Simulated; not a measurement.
Free-standing sheet of Ta2CCl2 (a trial structure of the M2XT2 fcc type), relaxed with PBE+D3(BJ):

```yaml
crystal:
  lattice:
    - [3.28568, 0.00000, 0.00000]
    - [-1.64284, 2.84549, 0.00000]
    - [0.00000, 0.00000, 36.14689]
  periodic: [true, true, false]
  atoms:
    - { symbol: Ta, position: [0.33333, 0.66667, 0.50001] }
    - { symbol: Ta, position: [0.66667, 0.33333, 0.44059] }
    - { symbol: C, position: [0.00000, 0.00000, 0.47030] }
    - { symbol: Cl, position: [0.66667, 0.33333, 0.55016] }
    - { symbol: Cl, position: [0.33333, 0.66667, 0.39045] }
```

The first numbers come from an electronic-structure code, DFT PBE+D3(BJ), scalar-relativistic, plane waves, PAW. Settings: cutoff 420 eV, Γ-centred mesh 12×12×1 on the computed 5-atom cell, Gaussian smearing of 0.10 eV; no spin polarisation. No periodic images along c.

```
Band gap on the sampled k points : none (metal or semimetal)
Work function                    : 3.59 eV
```

Task: What does PBE+D3(BJ) with spin-orbit coupling give at the same atoms (12×12×1 mesh, 420 eV)?

Result: Band gap on the sampled k points none (metal or semimetal); work function 3.64 eV.

Wall-clock times with 5 atoms in the input: PBE+D3(BJ) cell relaxation, 2.3 min; PBE+D3(BJ) single point with spin-orbit coupling, 8.2 min. They ran on one thread (processor not recorded). The times give a sense of scale, and aren't a controlled comparison. The program was a development build.
